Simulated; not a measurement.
Computed with DFT PBE, scalar-relativistic, plane waves, PAW. All cells share a 420 eV cutoff and Γ-centred k meshes spaced at most about 0.3 Å⁻¹ (about 0.25 or finer for metals, 2π included). No spin polarisation.

All energies are static (0 K, no zero-point motion).

**Question.** Which of these relaxed structures of NaTe2 is the lowest in energy?
A.

```
Na Te
1.0
     0.00000    3.60340    3.60340
     3.60340    0.00000    3.60340
     3.60340    3.60340    0.00000
Na Te
1 2
Direct
  0.00000 0.00000 0.00000
  0.25000 0.25000 0.25000
  0.75000 0.75000 0.75000
```

B.

```
Na Te
1.0
     5.77132    0.00000    0.00000
     0.00000    5.77132    0.00000
     0.00000    0.00000    3.01630
Na Te
1 2
Direct
  0.00000 0.00000 0.00000
  0.00000 0.50000 0.50000
  0.50000 0.00000 0.50000
```

C.

```
Na Te
1.0
     4.49896    0.00000    0.00000
     0.00000    4.49896    0.00000
     0.00000    0.00000    4.98053
Na Te
1 2
Direct
  0.50000 0.50000 0.00000
  0.50000 0.00000 0.50000
  0.00000 0.50000 0.50000
```

**Answer.** C. The next of these, B, lies 203 meV/atom higher. Forms: C P4/mmm; B P4/mmm; A fluorite type, Fm-3m. Counting Te atoms around Na (those within 1.25 times the shortest such distance or 1.15 times the sum of covalent radii): C has Na 8; B has Na 8; A has Na 8. B holds Te–Te chains (shortest 3.02 Å) (bonds between like non-metal atoms; other contacts aren't counted). Origin: A and B, invented; C, invented, then shaken at random and relaxed again.

These runs have no spin–orbit coupling, which can matter for Te. In P4/mmm at 33.6 Å³/atom, P4/mmm at 33.5 Å³/atom, Fm-3m an odd number of electrons in the primitive cell allows no gap without spin; a larger cell or a magnetic state could open one. Cells relaxed within their symmetry can be saddle points. Some types were kept out of the candidates beforehand, so the set may lack a known form.
